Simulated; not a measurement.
LaN built on the rocksalt prototype, relaxed with r2SCAN in a PAW code: it is cubic, Fm-3m (No. 225); conventional cell a = 5.306 Å, 18.67 Å³ an atom. La has 6 N at 2.65 Å; N has 6 La at 2.65 Å. The cell was then strained (x, y and z are the cube axes), with the atoms relaxed again; stress is positive in compression. Spin-unpolarised throughout; all numbers are computed.

- Uniaxial -1.81 % along z, other directions held: r2SCAN's stress changes by +4.29 GPa along the strain and +1.60 GPa across it.
- Epitaxial strain of +0.5 % in the (001) plane: the free normal strain is -0.40 % and the in-plane stress changes by -1.15 GPa.
- Uniaxial strain of +2.0 % along [111], atoms relaxed: the xy stress changes by -1.029 GPa.

Question: Estimate C₁₁, C₁₂ and the bulk modulus from the uniaxial step.

Answer: With compression positive, C₁₁ ≈ −Δσ∥/ε = (-4.29)/(-0.0181) = 237 GPa and C₁₂ ≈ (-1.60)/(-0.0181) = 88 GPa; B = (C₁₁ + 2C₁₂)/3 = 138 GPa. A one-sided step carries third-order terms: it reads high by some per cent.

Question: What do the film's normal strain and stress say about the elastic constants?

Answer: ε⊥/ε∥ = (-0.0040)/(+0.0050) = -0.80, which linear elasticity sets to −2C₁₂/C₁₁ = -0.75 from the uniaxial step. The biaxial modulus is M = −Δσ/ε∥ = 230 GPa (C₁₁ + C₁₂ − 2C₁₂²/C₁₁ = 259 GPa).

Question: How much elastic energy does the film store, with 18.67 Å³ an atom?

Answer: u = M ε∥² = −Δσ ε∥ = +1.15 × (+0.0050) = 0.0057 GPa, and 1 GPa Å³ is 6.2415 meV: 0.67 meV an atom. The total energies of the two runs differ by 0.70 meV an atom.

Question: Estimate C₄₄.

Answer: A strain ε along [111] has ε_xy = ε/3 = +0.00667, an engineering shear of 2ε/3, so C₄₄ ≈ −Δσ_xy/(2ε/3) = 77 GPa, atoms relaxed.

Cost: 4 timed runs behind this (r2SCAN single point; inputs of 2 atoms) took 1.8 to 3.1 s of wall time each, on 2 to 4 threads (processor not recorded). The program was a development build.
